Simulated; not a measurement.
Theory: DFT PBE, scalar-relativistic, plane waves, PAW. All cells share a 420 eV cutoff and Γ-centred k meshes spaced about 0.3 Å⁻¹ or finer (0.25 for metals, 2π included). No spin polarisation.

These are static total energies at zero pressure.

Compare these two cells of Lu3Si2N3, each relaxed at this level.

A.

```xyz
8
Lattice="3.3477 0.0000 0.0000 0.0000 3.3477 0.0000 0.0000 0.0000 10.6160" Properties=species:S:1:pos:R:3 pbc="T T T"
Lu    0.0000    0.0000    0.0000
Lu    1.6738    1.6738    8.2217
Lu    1.6738    1.6738    2.3943
Si    0.0000    1.6738    5.3080
Si    1.6738    0.0000    5.3080
N     0.0000    0.0000    8.3374
N     0.0000    0.0000    2.2786
N     1.6738    1.6738    0.0000
```

B.

```xyz
8
Lattice="-1.7166 1.7166 9.2343 1.7166 -1.7166 9.2343 1.7166 1.7166 -9.2343" Properties=species:S:1:pos:R:3 pbc="T T T"
Lu    0.0000    0.0000    0.0000
Lu    0.0000    0.0000    6.9404
Lu    0.0000    0.0000   11.5282
Si    0.0000    0.0000    4.1927
Si    0.0000    0.0000   14.2758
N     0.0000    0.0000    2.3686
N     0.0000    0.0000   16.0999
N     0.0000    0.0000    9.2343
```

Task: Which would you expect to be lower, and how large is the difference?

Result: B is lower, by 154 meV/atom. A has space group P4/mmm (No. 123), 14.9 Å³/atom and no gap on its mesh; B has space group I4/mmm (No. 139), 13.6 Å³/atom and no gap. Counting N atoms around Lu and Si (those within 1.25 times the shortest such distance or 1.15 times the sum of covalent radii, 1.27 where that leaves under three; the shortest distance is added where it exceeds 1.18 times the sum of covalent radii; a slash parts the counts of unlike sites), A has Lu 5/6, Si 4 from 3.5 Å and B has Lu 5/6, Si 1. A holds Si–Si nets (shortest 2.37 Å); in B the shortest Si–Si distance is 2.57 Å, near bonding range too. The denser one is the lower, and pressure would at first widen the difference. Both come from trial cells of a structure search.

With atoms moved at random, B came back. A had no clear such test and can be a saddle point.

Wall-clock times, where recorded: PBE cell relaxation (2 runs, 8 atoms), 2.2 to 3.1 min each on one thread; PBE phonon run, 21 min on 3 threads. They ran on Intel Xeon 6975P-C (Granite Rapids). Launch command of the longest: `dft run input.yaml --threads 3 --pin off --max-ram 7680MiB --backend cpu --events-out ev --progress --plain --runs-dir out`. This isn't a like-for-like benchmark. The hosts were shared, so the times are rough. The program was a development build.
